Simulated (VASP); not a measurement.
Set up this calculation in VASP 6.6.1, as the native input.

| Quantity | Value |
| --- | --- |
| Task | relaxation of the atoms |
| Functional | PBE |
| Dispersion | D3(BJ) |
| Potentials or basis | VASP PAW PBE potentials, release 64 (Si, H) |
| Cutoff | 400 eV |
| k mesh | 1 × 1 × 1 |
| Occupations | gaussian, width 0.05 eV |
| Spin | no spin polarisation |
| Atoms held fixed (from 0) | [40, 41, 42, 43, 44, 45, 46, 47, 49, 50, 51, 52, 53, 54, 55, 56, 57, 58, 59, 60, 61, 62, 63, 64] |
| Further INCAR settings | LREAL = Auto; ALGO = Fast; EDIFF = 1e-06; ISYM = 0; IBRION = 2; EDIFFG = -0.03; NSW = 120 |

The structure of Si49H20 lies in POSCAR:

```
Si49H20
1.0
    7.6805938572      7.6805938572      0.0000000000
   -7.6805938572      7.6805938572      0.0000000000
    0.0000000000      0.0000000000     23.4276500000
Si H
49 20
Selective dynamics
Direct
    0.7005149941      0.2994850059      0.4169282877  T T T
    0.7994850059      0.7005149941      0.4169282877  T T T
    0.0494850059      0.9505149941      0.4310142076  T T T
    0.2994850059      0.2005149941      0.4169282877  T T T
    0.9505149941      0.5494850059      0.4451001274  T T T
    0.2005149941      0.7994850059      0.4310142076  T T T
    0.4505149941      0.0494850059      0.4451001274  T T T
    0.5494850059      0.4505149941      0.4451001274  T T T
    0.8750000000      0.3750000000      0.3773276449  T T T
    0.8750000000      0.8750000000      0.3773276449  T T T
    0.1250000000      0.1250000000      0.3773276449  T T T
    0.3750000000      0.3750000000      0.3773276449  T T T
    0.1250000000      0.6250000000      0.3773276449  T T T
    0.3750000000      0.8750000000      0.3773276449  T T T
    0.6250000000      0.1250000000      0.3773276449  T T T
    0.6250000000      0.6250000000      0.3773276449  T T T
    0.0000000000      0.2500000000      0.3193726217  T T T
    0.0000000000      0.7500000000      0.3193726217  T T T
    0.2500000000      0.0000000000      0.3193726217  T T T
    0.5000000000      0.2500000000      0.3193726217  T T T
    0.2500000000      0.5000000000      0.3193726217  T T T
    0.5000000000      0.7500000000      0.3193726217  T T T
    0.7500000000      0.0000000000      0.3193726217  T T T
    0.7500000000      0.5000000000      0.3193726217  T T T
    0.8750000000      0.1250000000      0.2614175984  T T T
    0.8750000000      0.6250000000      0.2614175984  T T T
    0.1250000000      0.8750000000      0.2614175984  T T T
    0.3750000000      0.1250000000      0.2614175984  T T T
    0.1250000000      0.3750000000      0.2614175984  T T T
    0.3750000000      0.6250000000      0.2614175984  T T T
    0.6250000000      0.8750000000      0.2614175984  T T T
    0.6250000000      0.3750000000      0.2614175984  T T T
    0.7500000000      0.2500000000      0.2034625752  T T T
    0.7500000000      0.7500000000      0.2034625752  T T T
    0.0000000000      0.0000000000      0.2034625752  T T T
    0.2500000000      0.2500000000      0.2034625752  T T T
    0.0000000000      0.5000000000      0.2034625752  T T T
    0.2500000000      0.7500000000      0.2034625752  T T T
    0.5000000000      0.0000000000      0.2034625752  T T T
    0.5000000000      0.5000000000      0.2034625752  T T T
    0.8750000000      0.3750000000      0.1455075520  F F F
    0.8750000000      0.8750000000      0.1455075520  F F F
    0.1250000000      0.1250000000      0.1455075520  F F F
    0.3750000000      0.3750000000      0.1455075520  F F F
    0.1250000000      0.6250000000      0.1455075520  F F F
    0.3750000000      0.8750000000      0.1455075520  F F F
    0.6250000000      0.1250000000      0.1455075520  F F F
    0.6250000000      0.6250000000      0.1455075520  F F F
    0.2509434474      0.7490565526      0.5198180027  T T T
    0.9516281893      0.2983718107      0.1067115140  F F F
    0.7983718107      0.4516281893      0.1067115140  F F F
    0.9516281893      0.7983718107      0.1067115140  F F F
    0.7983718107      0.9516281893      0.1067115140  F F F
    0.2016281893      0.0483718107      0.1067115140  F F F
    0.0483718107      0.2016281893      0.1067115140  F F F
    0.4516281893      0.2983718107      0.1067115140  F F F
    0.2983718107      0.4516281893      0.1067115140  F F F
    0.2016281893      0.5483718107      0.1067115140  F F F
    0.0483718107      0.7016281893      0.1067115140  F F F
    0.4516281893      0.7983718107      0.1067115140  F F F
    0.2983718107      0.9516281893      0.1067115140  F F F
    0.7016281893      0.0483718107      0.1067115140  F F F
    0.5483718107      0.2016281893      0.1067115140  F F F
    0.7016281893      0.5483718107      0.1067115140  F F F
    0.5483718107      0.7016281893      0.1067115140  F F F
    0.3791136383      0.7826398652      0.5304470292  T T T
    0.1712921504      0.8147996604      0.5597410100  T T T
    0.2356018726      0.6165526874      0.5276910777  T T T
    0.0172289682      0.9827710318      0.4878166351  T T T
```

The cell was built by a generator and needn't be a form met in nature.

These files were run (other wordings do the same):

INCAR

```
SYSTEM = Si49H20
PREC     = Accurate       ! precision mode
ENCUT    = 400            ! plane-wave cutoff, eV
EDIFF    = 1E-6           ! SCF threshold, eV
ISMEAR   = 0              ! smearing method
SIGMA    = 0.05           ! smearing width, eV
LREAL    = Auto         
LASPH    = .True.         ! aspherical terms in the spheres
NELM     = 60             ! most SCF steps
ALGO     = Fast           ! electronic algorithm
ISIF     = 2              ! what is computed and relaxed
LWAVE    = .False.        ! write WAVECAR
LCHARG   = .False.        ! write CHGCAR
GGA      = PE             ! functional
IVDW     = 12             ! dispersion correction
IBRION   = 2              ! ionic algorithm
NSW      = 120            ! ionic steps
EDIFFG   = -0.03          ! ionic threshold
ISYM     = 0            
LUSENCCL = .False.
```

KPOINTS

```
regular mesh
0
Gamma
  1 1 1
  0 0 0
```

Potentials or basis: VASP PAW PBE potentials, release 64 (Si, H).

Command:

```bash
$ cat potpaw_PBE.64/Si/POTCAR potpaw_PBE.64/H/POTCAR > POTCAR
$ mpirun -np 1 vasp_gam > vasp.out
```

Results of the run:

```
Energy gained by relaxing  : 30.8 meV/atom
Ionic steps                : 26
Band gap on the k mesh     : 0.50 eV, direct
Dispersion energy per atom : -0.186 eV
```

Wall time 19 min on 1 × NVIDIA H100 80GB with 1 thread of AMD EPYC 7R13 Processor (Zen 3), on a shared host, peak memory 2 GiB.
